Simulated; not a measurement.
As₂Te₃ (tetradymite), relaxed with r2SCAN+rVV10. It is trigonal, R-3m (No. 166); a = 4.044 Å, c = 29.921 Å in the conventional setting, 28.25 Å³ an atom. As has 6 Te at 2.83–2.97 Å; Te has 3 As at 2.83 Å; Te has 6 As at 2.97 Å.

```
As Te
1.0
     2.02192    1.16736    9.97363
    -2.02192    1.16736    9.97363
     0.00000   -2.33471    9.97363
As Te
2 3
Direct
  0.39482 0.39482 0.39482
  0.60518 0.60518 0.60518
  0.21847 0.21847 0.21847
  0.78153 0.78153 0.78153
  0.00000 0.00000 0.00000
```

4 runs of a PAW code on this cell differ in the functional (and in the settings that go with it). Levels are in eV from each run's valence top; v1 is the last filled band, c1 the first empty one.

Run A, mean stress -0.7 GPa (compression positive):
```tsv
point	v4	v3	v2	v1	c1	c2
Γ	-2.13	-0.83	-0.83	-0.14	0.81	0.81
T	-1.35	-0.96	-0.96	-0.55	1.13	1.13
H₂	-3.60	-2.09	-1.09	-0.84	1.50	1.71
L	-3.60	-2.57	-1.06	-0.80	0.80	1.42
S₀	-3.87	-2.04	-1.27	-0.77	1.36	2.25
F	-2.47	-2.03	-1.42	-1.41	0.81	1.81
```

Run B, mean stress +1.0 GPa (compression positive):
```tsv
point	v4	v3	v2	v1	c1	c2
Γ	-2.05	-0.81	-0.81	-0.11	0.56	0.56
T	-1.28	-0.94	-0.94	-0.52	0.87	0.87
H₂	-3.39	-1.99	-1.04	-0.80	1.26	1.43
L	-3.40	-2.41	-1.02	-0.75	0.60	1.14
S₀	-3.63	-1.95	-1.21	-0.73	1.12	1.94
F	-2.33	-1.91	-1.36	-1.33	0.60	1.62
```

Run C, mean stress -2.2 GPa (compression positive):
```tsv
point	v4	v3	v2	v1	c1	c2
Γ	-1.82	-0.67	-0.67	-0.17	0.37	0.60
T	-1.42	-0.79	-0.79	-0.53	0.75	0.89
H₂	-3.17	-1.87	-0.97	-0.76	1.11	1.34
L	-3.12	-2.33	-0.86	-0.71	0.45	1.13
S₀	-3.40	-1.81	-1.16	-0.67	0.98	1.84
F	-2.21	-1.90	-1.23	-1.20	0.53	1.39
```

Run D, mean stress -0.7 GPa (compression positive):
```tsv
point	v4	v3	v2	v1	c1	c2
Γ	-2.28	-0.91	-0.91	-0.21	1.28	1.28
T	-1.44	-1.05	-1.05	-0.64	1.61	1.61
H₂	-3.81	-2.28	-1.20	-0.93	1.97	2.20
L	-3.78	-2.73	-1.16	-0.88	1.28	1.91
S₀	-4.08	-2.22	-1.40	-0.86	1.82	2.78
F	-2.63	-2.16	-1.53	-1.52	1.29	2.33
```

Question: Match the runs to LDA, r2SCAN, HSE06, PBE0.

Answer: A is HSE06, B is r2SCAN, C is LDA, D is PBE0. In order of the gap: LDA 0.20, r2SCAN 0.31, HSE06 0.51, PBE0 0.84 eV.

These are computed values for a spin-unpolarised cell that may be hypothetical; none is a measurement.

No spin-orbit coupling is included; it can move band edges with weight on the heavy atoms by tenths of an eV.

The stress of a hybrid is loosely converged in these runs.

Cost: 7 timed runs behind this (inputs of 5 atoms) took 11 s to 2.1 min of wall time each (median 45 s), on 2 threads of AMD EPYC 7R13 (Zen 3), plus one NVIDIA H100 GPU for 2 of the runs. Of these: LDA single point, 11 s on 2 threads; PBE band structure, 11 s on 2 threads; r2SCAN single point, 20 s on 2 threads; HSE06 single point, 1.8 min on one NVIDIA H100 GPU, with 2 threads; PBE0 single point, 2 min on one NVIDIA H100 GPU, with 2 threads; r2SCAN+rVV10 relaxation, 2.1 min on 2 threads. Launch command of the longest: `dft run input.yaml --threads 2 --pin off --max-ram 29491MiB --backend cpu --events-out ev --progress --plain --runs-dir out`. This isn't a like-for-like benchmark. The hosts were shared with other jobs. The program was a development build.
